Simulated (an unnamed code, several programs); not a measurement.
Cu2CdSnTe4 (kesterite), relaxed with r2SCAN in the unnamed code (plane waves, PAW): the symmetry is I-4 (No. 82, tetragonal); conventional cell a = 6.228 Å, c = 12.468 Å, 30.23 Å³ an atom. Around Cu lie 4 Te at 2.59 Å; around Cu lie 4 Te at 2.57 Å; around Cd lie 4 Te at 2.83 Å; around Sn lie 4 Te at 2.82 Å; around Te lie 2 Cu at 2.57–2.59 Å and 1 Sn at 2.82 Å and 1 Cd at 2.83 Å. The cell was then scaled with its shape and fractional coordinates held, which makes it stiffer than a relaxed compression. The calculation is spin-unpolarised, and the structure need not be a phase that has been made.

```tsv
V (Å³/atom)	E (meV/atom)
28.416	18.56
29.323	4.32
30.229	0.00
32.043	14.89
```

Task: Pass a cubic E = c₀ + c₁u + c₂u² + c₃u³, with u = V − 30.003 Å³, through these points.

Result: c₀ = 0.24, c₁ = -2.227, c₂ = 5.321, c₃ = -0.3471 (meV and Å³).

Task: Where is the minimum, and what bulk modulus follows?

Result: dE/du = 0 at u = +0.214, so V₀ = 30.22 Å³. B = V₀ d²E/dV² = 30.22 × (2c₂ + 6c₃u) = 30.22 × 10.197 = 308 meV/Å³, and 1 meV/Å³ is 0.16022 GPa: 49 GPa. A third-order Birch-Murnaghan fit to all five points gives 30.22 Å³ and 49 GPa.

Task: Predict the energy and the pressure at the withheld volume, 31.136 Å³.

Result: With u = +1.133: E ≈ 4.04 meV and P = −dE/dV ≈ -1.36 GPa. The run gives 3.97 meV and, from its stress, -1.35 GPa.

Run times: 5 of the runs behind this (r2SCAN single point; inputs of 8 atoms) needed 62 to 84 s of wall time each (median 69 s), on 2 threads of Arm Neoverse V2. Launch command: `dft run input.yaml --threads 2 --pin off --max-ram 3686MiB --backend cpu --events-out ev --progress --plain --runs-dir out`. The hosts were shared with other jobs. The unnamed code was a development build.
